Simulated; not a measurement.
input.yaml

```yaml
crystal:
  lattice:
    - [0.0, 1.9449117208, 1.9449117208]
    - [1.9449117208, 0.0, 1.9449117208]
    - [1.9449117208, 1.9449117208, 0.0]
  atoms:
    - { symbol: Re, position: [0.0, 0.0, 0.0] }
hamiltonian:
  xc: r2scan
  pseudopotentials:
    kind: paw
    paw:
      Re: "pseudopotentials/Re.paw"
basis:
  ecutwfc: 500
  fft_grid_basis: typed
kpoints:
  mp_grid: { grid: [14, 14, 14], shift: [0, 0, 0] }
magnetization:
  spin_polarized: false
scf:
  occupations: { method: fermi_dirac, width: 0.1 }
relax:
  max_steps: 60
  f_tol: 0.01
  cell: {}
```

and its output:

```
Engine: dft, x86_64-unknown-linux-gnu
Pseudopotentials: kind: paw
Pseudopotential: Re, paw, valence charge 15, recommended cutoff 500 eV (meta_gga) 
Functional definition: r2SCAN
  parameter k0 = 0.174
  parameter k1 = 0.065
  parameter a1 = 4.9479
  exchange = r2scan_x(k0 = k0, k1 = k1, a1 = a1)
  correlation = r2scan_c
Crystal: 1 atoms, lattice volume = 14.714 Å³
Basis set: ecut = 500 eV, 339 PW (Γ), exchange–correlation on 96×96×96 points (64 copies of the dense FFT grid, shifted against one another)
Bands: 12, of which v1, the nominal top of the filled ones, is band 8 counted from 1 (7 counted from 0)
Symmetry: 48 space group operations
Space group: Fm-3m (ITA 225), of the structure as read, at distance tolerance 2.5e-5 Å
k-points: 104 of 2744
Non-local potential: Re, projectors of the file, l = 0: 3, l = 1: 2, l = 2: 2, l = 3: 1
PAW form: soft (Blöchl's): semilocal exchange-correlation on the pseudo side does not see the compensation charge
PAW frozen core: Re, regenerated for the run's functional (the file was generated under x = pbe(κ = 0.804, μ = 0.2195149727645171), c = pbe(β = 0.06672455060314922))
PAW one-centre angular grid: Re, 590 points (default); XC on 160 Gauss nodes
Initial density: superposition of atomic densities (neutral atoms: chi_scale 0, normalization atom), corrected by the library's trained network
Initial wavefunctions: pseudopotential atomic-orbital guess
Functional: x = r2scan, c = r2scan; τ floored in thin density (d = 2e-4 eV/Å³)
SCF iter   1: F=—  HF=-10880.746082 eV  |F-HF|=—  |Δ(HF+E_count)|=         —  Δρ=9.89e-3  dr2=6.44e-3  dr2_τ=8.50e-2  ethr=1.77e-3  ⟨swp⟩=5.0  Hψ=7546  notcnv=0
SCF iter   2: F=—  HF=-10880.759802 eV  |F-HF|=—  |Δ(HF+E_count)|=   1.37e-2  Δρ=4.74e-3  dr2=7.00e-4  dr2_τ=3.00e-4  ethr=4.29e-5  ⟨swp⟩=2.1  Hψ=2932  notcnv=0  defer=7
SCF iter   3: F=—  HF=-10880.760845 eV  |F-HF|=—  |Δ(HF+E_count)|=   1.04e-3  Δρ=1.92e-3  dr2=1.21e-4  dr2_τ=2.66e-5  ethr=4.67e-6  ⟨swp⟩=2.3  Hψ=1618  notcnv=0  defer=7
SCF iter   4: F=—  HF=-10880.761049 eV  |F-HF|=—  |Δ(HF+E_count)|=   2.05e-4  Δρ=9.44e-5  dr2=2.34e-7  dr2_τ=2.21e-7  ethr=8.09e-7  ⟨swp⟩=2.9  Hψ=1990  notcnv=0  defer=7
SCF iter   5: F=—  HF=-10880.761051 eV  |F-HF|=—  |Δ(HF+E_count)|=   1.23e-6  Δρ=1.15e-5  dr2=5.47e-9  dr2_τ=2.09e-9  ethr=1.56e-9  ⟨swp⟩=2.7  Hψ=2055  notcnv=0  defer=7
SCF iter   6: F=-10880.761051 eV  HF=-10880.761051 eV  |F-HF|=4.18e-11  |Δ(HF+E_count)|=   9.01e-9  Δρ=5.95e-7  dr2=1.00e-11  dr2_τ=4.74e-12  ethr=3.65e-11  ⟨swp⟩=1.9  Hψ=4014  notcnv=0
SCF 1 converged in 6 iterations: F = -10880.761051 eV  dr2 = 1.00e-11
...
SCF iter   8: F=-10880.761167 eV  HF=-10880.761167 eV  |F-HF|=3.64e-12  |Δ(HF+E_count)|=  1.46e-11  Δρ=2.17e-7  dr2=2.49e-12  dr2_τ=1.02e-12  ethr=1.00e-12  ⟨swp⟩=5.0  Hψ=4418  notcnv=0
SCF 3 converged in 8 iterations: F = -10880.761167 eV  dr2 = 2.49e-12
relax step   3: F+E_penalty+E_count = -10880.76116750 eV  Δ(F+E_penalty+E_count) = -1.168e-4 eV  max|allowed force component| = 0.000e0 eV/Å  Δτ_max = 0.0000 Å  P = -0.011 GPa  Ω = 14.754 Å³  energy of the carried Pulay correction = -9.145e-6 eV  (8 SCF iters, accepted)
Initial wavefunctions: pseudopotential atomic-orbital guess (no wavefunctions were taken with the density)
iter 1 solved again at ethr=1.70e-8 eV; its pass at ethr=3.10e-3 eV (dr2=2.55e-6 eV) is discarded
SCF iter   1: F=—  HF=-10880.761180 eV  |F-HF|=—  |Δ(HF+E_count)|=         —  Δρ=8.75e-6  dr2=1.33e-9  dr2_τ=1.47e-8  ethr=1.70e-8  ⟨swp⟩=3.0  Hψ=10794  notcnv=0
SCF iter   2: F=—  HF=-10880.761181 eV  |F-HF|=—  |Δ(HF+E_count)|=   7.67e-7  Δρ=4.27e-6  dr2=3.14e-10  dr2_τ=3.50e-10  ethr=8.90e-12  ⟨swp⟩=2.2  Hψ=2064  notcnv=0
SCF iter   3: F=—  HF=-10880.761181 eV  |F-HF|=—  |Δ(HF+E_count)|=  2.04e-10  Δρ=4.34e-7  dr2=2.10e-11  dr2_τ=5.82e-12  ethr=2.09e-12  ⟨swp⟩=2.6  Hψ=1924  notcnv=0
SCF iter   4: F=-10880.761181 eV  HF=-10880.761181 eV  |F-HF|=1.82e-12  |Δ(HF+E_count)|=  1.46e-11  Δρ=1.72e-7  dr2=1.50e-12  dr2_τ=4.53e-13  ethr=1.00e-12  ⟨swp⟩=5.1  Hψ=4453  notcnv=0
SCF 4 converged in 4 iterations: F = -10880.761181 eV  dr2 = 1.50e-12
relax step   4: F+E_penalty+E_count = -10880.76118104 eV  Δ(F+E_penalty+E_count) = -1.354e-5 eV  max|allowed force component| = 0.000e0 eV/Å  Δτ_max = 0.0000 Å  P = -0.011 GPa  Ω = 14.754 Å³  stress off target by 1.06e-2 GPa  SCF on the basis re-selected at this cell (its energy is not comparable with the rows above)  (4 SCF iters)
basis re-selected at this cell: Δ(F+E_penalty+E_count) = -1.354e-5 eV, ΔP = +0.001 GPa vs the last step (what re-selecting the basis moved, of the pressure what is left beyond the Pulay correction that the steps carried, after the strain that the cell walked since its last selection, with what the two solves' SCF thresholds leave and, on support functions, any second-order correction that the steps lacked; it is no measure of the basis error at this ecutwfc). This SCF's stress stands 1.06e-2 GPa from its target on what of the cell is left free (relax.cell.stress_tol is 5.00e-2 GPa) and its largest allowed force component is 0.00e0 eV/Å (relax.f_tol is 1.00e-2 eV/Å): within both
SCF converged after 4 iterations
Free energy (F): -10880.761181 eV
Harris-Foulkes:  -10880.761181 eV  (|F-HF|=1.82e-12)
Internal energy: -10880.731018 eV  (E = F + TS)
E sigma→0 (E₀):  -10880.746100 eV
Entropy (-TS):   -0.030163 eV (-30.163 meV/atom)
Fermi energy:    24.036203 eV
--- Per-component energies (eV) ---
  E_band       = -88.112386
  E_kinetic    = 541.822576
  E_local      = -760.801862  (includes V_loc(G=0)·N_el)
  E_nonlocal   = 49.334326
  E_hartree    = 273.227217
  E_xc         = -386.963977
  E_vxc        = -340.763985  (∫ρ·V_xc dr)
  E_paw        = -8689.173958  (= ΣΔE_a)
  E_vpaw       = -141.941810  (= ΣTr[D̂ρ^β])
  E_aug_tail   = -0.000034  (compensation charges beyond the density's cutoff)
  E_vtau       = 17.783947  (kinetic-family band-sum trace: ∫τ·v_τ [+ j·A + Jᵃ·Aᵃ] dr)
  E_ewald      = -1907.704435
  E_core_change = -0.470871  (= ΣΔE_core)
  E_smearing   = -0.030163  (= −TS)
  E_closure    = 0.000000  (closes the sum)
  Σ components = -10880.761181   (vs F -10880.761181, Δ=0.00e0)
--- Forces (eV/Å), atoms counted from 1 ---
  atom   1  Re     0.00000000    -0.00000000    -0.00000000
  max |Σ_I F_I| component: 1.15e-31 eV/Å
--- Stress (GPa, compression-positive) ---
       -0.010575      -0.000000      -0.000000
       -0.000000      -0.010575      -0.000000
       -0.000000      -0.000000      -0.010575
  P = ⅓ Tr σ = -0.0106 GPa (-0.106 kbar)
--- Relaxed structure (3 steps of the walk, 2 accepted, 1 SCFs on fresh bases) ---
  F+E_penalty+E_count = -10880.76118104 eV   max|allowed force component| = 0.000e0 eV/Å   (the final SCF, on the basis selected at the relaxed cell)
  cell:  # Å, volume = 14.7536 Å³
    - [-5.095372032895589e-35, 1.9466573440556618, 1.9466573440556618]
    - [1.9466573440556618, 1.8470723619246517e-34, 1.9466573440556618]
    - [1.9466573440556618, 1.9466573440556618, 1.8470723619246517e-34]
  atoms:
    - { symbol: Re, position: [0.0, 0.0, 0.0] }
```

Command:

```sh
dft run input.yaml --threads 1 --pin off --max-ram 3584MiB --backend cpu --events-out ev --progress --plain --runs-dir out
```

On 1 thread of Intel(R) Xeon(R) Platinum 8259CL CPU @ 2.50GHz (Skylake/Cascade Lake) (shared host) this took about 13 s of wall time and 13 s of CPU time.
